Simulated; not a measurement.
Computed with DFT PBE, scalar-relativistic, plane waves, PAW. All cells share a 420 eV cutoff and Γ-centred k meshes spaced at most about 0.3 Å⁻¹ (about 0.25 or finer for metals, 2π included). No spin polarisation.

All energies are static (0 K, no zero-point motion).

Two forms of Ga7As were relaxed alike.

A.

```xyz
8
Lattice="5.7360 0.0000 0.0000 -2.8680 4.9676 0.0000 0.0000 0.0000 5.4639" Properties=species:S:1:pos:R:3 pbc="T T T"
Ga    1.4340    2.4838    1.3648
Ga    2.8680    0.0000    1.3648
Ga   -1.4340    2.4838    1.3648
Ga    1.4340    2.4838    4.0991
Ga   -1.4340    2.4838    4.0991
Ga    2.8680    0.0000    4.0991
Ga    0.0000    0.0000    2.7320
As    0.0000    0.0000    0.0000
```

B.

```xyz
8
Lattice="-3.3890 3.3890 3.3890 3.3890 -3.3890 3.3890 3.3890 3.3890 -3.3890" Properties=species:S:1:pos:R:3 pbc="T T T"
Ga    3.3890    0.0000    0.0000
Ga    0.0000    0.0000    3.3890
Ga    0.0000    3.3890    0.0000
Ga    1.6945    1.6945   -1.6945
Ga    1.6945   -1.6945    1.6945
Ga   -1.6945    1.6945    1.6945
Ga    1.6945    1.6945    1.6945
As    0.0000    0.0000    0.0000
```

**Question.** Which form is favoured at zero pressure, and by what margin per atom?

**Answer.** They are level within the accuracy (5 meV/atom apart, with B the lower in these runs). A has space group P6/mmm (No. 191), 19.5 Å³/atom and no gap on its mesh; B has Ga and As ordered on bcc sites, space group Im-3m (No. 229), 19.5 Å³/atom and no gap. Counting Ga atoms around As (those within 1.25 times the shortest such distance or 1.15 times the sum of covalent radii, 1.27 where that leaves under three; a plus sign parts nearer from farther groups; the shortest distance is added where it exceeds 1.18 times the sum of covalent radii), A has As 2+12 and B has As 8+6 from 2.9 Å. Even the lower one lies +0.07 eV/atom against the reference forms of the elements (uncorrected), so neither is stable at this level. In A, around Ga on a site of symmetry 2mm lie 6 Ga at 2.73–2.87 Å, 2 As at 3.18 Å and 2 Ga at 3.18 Å; around Ga on a site of symmetry 6/mmm lie 2 As at 2.73 Å and 12 Ga at 3.18 Å; As is surrounded by 2 Ga at 2.73 Å and 12 Ga at 3.18 Å. In B, Ga on a site of symmetry 4/mmm has 8 Ga at 2.93 Å, 2 As at 3.39 Å and 4 Ga at 3.39 Å; Ga on a site of symmetry -3m has 2 As at 2.93 Å, 6 Ga at 2.93 Å and 6 Ga at 3.39 Å; As has 8 Ga at 2.93 Å and 6 Ga at 3.39 Å. Both come from invented guesses. The lowest form computed isn't among them: it has Ga and As ordered on fcc sites, space group Fm-3m (No. 225), 19.2 Å³/atom and lies 24 meV/atom below the best shown.

The k mesh leaves some 4 meV/atom of noise in the energy of each metallic cell. Cells relaxed within their symmetry can be saddle points. Some candidate types were left out of the draw beforehand, so a known form may be missing.
